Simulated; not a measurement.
# LaTiO3 (perovskite): equation of state

The task here is to estimate one member of a computed series from the others.

Method: DFT PBE, scalar-relativistic, plane waves, PAW.

3 further runs of the same task are left out: 1 for a known fault of the program, 2 that didn't finish.

## Starting point

Symmetry: Pm-3m, No. 221, cubic system. The conventional cell has a = 3.954 Å, b = 3.954 Å, c = 3.954 Å, α = 90.00°, β = 90.00°, γ = 90.00°. La (site symmetry m-3m) has 12 O at 2.80 Å as nearest neighbours. Around Ti (site symmetry m-3m) lie 6 O at 1.98 Å. Around O (site symmetry 4/mmm) lie 2 Ti at 1.98 Å and 4 La at 2.80 Å.

As a file:

```cif
data_structure
_symmetry_space_group_name_H-M 'P 1'
_symmetry_Int_Tables_number 1
_cell_length_a 3.9536
_cell_length_b 3.9536
_cell_length_c 3.9536
_cell_angle_alpha 90.000
_cell_angle_beta 90.000
_cell_angle_gamma 90.000
_cell_volume 61.80
loop_
_atom_site_label
_atom_site_type_symbol
_atom_site_fract_x
_atom_site_fract_y
_atom_site_fract_z
_atom_site_occupancy
La1 La 0.00000 0.00000 0.00000 1
Ti1 Ti 0.50000 0.50000 0.50000 1
O1 O 0.00000 0.50000 0.50000 1
O2 O 0.50000 0.50000 0.00000 1
O3 O 0.50000 0.00000 0.50000 1
```

An earlier run at PBE left this cell at 12.359 Å³/atom and 0.00 GPa (8×8×8 mesh).

Volume factors to run: 0.980, 1.020, 0.960, 1.040, 1.070, 1.100, 0.945.

Set-up of the first run:

input.yaml reads:

```yaml
crystal:
  lattice:
    - [3.9270237705, 0.0, 0.0]
    - [0.0, 3.9270237705, 0.0]
    - [0.0, 0.0, 3.9270237705]
  atoms:
    - { symbol: La, position: [0.0, 0.0, 0.0] }
    - { symbol: Ti, position: [0.5, 0.5, 0.5], spin: 0.05 }
    - { symbol: O, position: [0.0, 0.5, 0.5] }
    - { symbol: O, position: [0.5, 0.5, 0.0] }
    - { symbol: O, position: [0.5, 0.0, 0.5] }
basis:
  ecutwfc: 420
  ecutrho_ratio: 4
kpoints:
  mp_grid: { grid: [8, 8, 8] }
hamiltonian:
  xc: pbe
scf:
  occupations: { method: gaussian, width: 0.05 }
output:
  forces: true
  stress: true
  eigenvalues: true
  populations: true
magnetization:
  spin_polarized: true
```

The run is started by

```
$ dft run input.yaml --threads 4 --pin off --max-ram 8192MiB --backend cpu --events-out ev --progress --plain --runs-dir out
```

Steps of the session up to this table: Volume × 0.980; At 1.020 of the relaxed volume; Scaling the volume by 0.960; Scaling the volume by 1.040; Scaling the volume by 1.070; At 1.100 of the relaxed volume; At 0.945 of the relaxed volume.

One table of the session follows, with a row left open; its other results are not shown here.

| volume (Å³/atom) | energy (meV/atom) | pressure (GPa) |
| --- | --- | --- |
| 11.680 | 23.58 | 11.66 |
| 11.865 | 12.08 | 8.13 |
| 12.112 | ? | ? |
| 12.359 | 0.00 | 0.00 |
| 12.607 | 2.74 | -3.45 |
| 12.854 | 10.49 | -6.54 |
| 13.224 | 30.46 | -10.60 |
| 13.595 | 59.16 | -14.05 |

**Question.** Estimate the row for volume (Å³/atom) = 12.112.

Worked estimate for «energy (meV/atom)». A straight line through the neighbours (11.865, 12.08) and (12.359, 0.00) gives 12.08 + (0.00 − 12.08) × (12.112 − 11.865) / (12.359 − 11.865) = 6.04; a parabola fitted to 4 rows on both sides gives 2.96.

The run gave: energy (meV/atom): 2.92; pressure (GPa): 3.84. In «energy (meV/atom)» the line misses by +3.12 and the parabola by +0.04.

volume (Å³/atom), energy (meV/atom) and a bar:
```
    11.68       23.6 ############
    11.86       12.1 ######
    12.11        2.9 #
    12.36        0.0 
    12.61        2.7 #
    12.85       10.5 #####
    13.22       30.5 ###############
    13.60       59.2 ##############################
```

Caveats from the session: Warnings in the runs' records: seeded moment not kept.

Time and hardware: 8 of the runs behind this (inputs of 5 atoms) needed 3.7 to 16 s of wall time each (median 4.1 s), on 4 threads of AMD EPYC 7R43 (Zen 3). The hosts were shared, and the program was a development build.
